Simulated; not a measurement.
All numbers below come from an electronic-structure code, DFT PBE, scalar-relativistic, plane waves, PAW. Settings: cutoff 420 eV, Γ-centred meshes spaced at most about 0.3 Å⁻¹, and about 0.25 Å⁻¹ or finer for metals (2π included), Gaussian smearing. No spin polarisation.

All energies are static (0 K, no zero-point motion).

Two forms of Mg3TeSe2 were relaxed alike.

A.

```cif
data_structure
_symmetry_space_group_name_H-M 'P-4m2'
_symmetry_Int_Tables_number 115
_cell_length_a 3.8906
_cell_length_b 3.8906
_cell_length_c 11.7387
_cell_angle_alpha 90.000
_cell_angle_beta 90.000
_cell_angle_gamma 90.000
_cell_volume 177.69
loop_
_atom_site_label
_atom_site_type_symbol
_atom_site_symmetry_multiplicity
_atom_site_Wyckoff_symbol
_atom_site_fract_x
_atom_site_fract_y
_atom_site_fract_z
_atom_site_occupancy
Mg1 Mg 1 b 0.50000 0.50000 0.00000 1
Mg2 Mg 2 g 0.00000 0.50000 0.40464 1
Te1 Te 1 a 0.00000 0.00000 0.00000 1
Se1 Se 2 g 0.00000 0.50000 0.63030 1
```

B.

```cif
data_structure
_symmetry_space_group_name_H-M 'P6/mmm'
_symmetry_Int_Tables_number 191
_cell_length_a 6.9533
_cell_length_b 6.9533
_cell_length_c 3.5485
_cell_angle_alpha 90.000
_cell_angle_beta 90.000
_cell_angle_gamma 120.000
_cell_volume 148.58
loop_
_atom_site_label
_atom_site_type_symbol
_atom_site_symmetry_multiplicity
_atom_site_Wyckoff_symbol
_atom_site_fract_x
_atom_site_fract_y
_atom_site_fract_z
_atom_site_occupancy
Mg1 Mg 3 f 0.50000 0.00000 0.00000 1
Te1 Te 1 b 0.00000 0.00000 0.50000 1
Se1 Se 2 d 0.66667 0.33333 0.50000 1
```

Problem. Which is lower in energy, and by how much?

Solution. A is lower, by 231 meV/atom. A has space group P-4m2 (No. 115), 29.6 Å³/atom and a gap of 0.30 eV on its mesh; B has space group P6/mmm (No. 191), 24.8 Å³/atom and no gap. Counting Se or Te atoms around Mg (for each partner element, those within 1.25 times its shortest distance or 1.15 times the sum of covalent radii, where it is the nearest in units of that sum or under 1.3; a slash parts the counts of unlike sites), A has Mg 4/5 and B has Mg 4. In A, Mg on a site of symmetry -4m2 is surrounded by 4 Te at 2.75 Å; Te has 4 Mg at 2.75 Å; Se is surrounded by 5 Mg at 2.65–2.78 Å; 1 more site not described. In B, around Mg lie 4 Se at 2.68 Å, 6 Mg at 3.48–3.55 Å and 4 Te at 3.90 Å; Te has 2 Te at 3.55 Å, 12 Mg at 3.90 Å and 6 Se at 4.01 Å; Se is surrounded by 6 Mg at 2.68 Å, 2 Se at 3.55 Å, 3 Se at 4.01 Å and 3 Te at 4.01 Å. Both come from invented guesses. The lowest form computed isn't among them: it has Te and Se ordered on rock salt sites, space group P-3m1 (No. 164), 22.8 Å³/atom and lies 179 meV/atom below the best shown.

Weakly bound directions are ill-defined at this level, which has no dispersion term (P-4m2), and this can change margins and order among such cells. Spin–orbit coupling, which can matter for Te, is left out. Kohn–Sham gaps at this level usually fall short of measured ones. The missing spin–orbit coupling can work the other way here. The zero gap of P6/mmm may come from the functional, which often closes small gaps. Cells relaxed within their symmetry can be saddle points. Some candidate types were left out of the draw beforehand, so a known form may be missing.
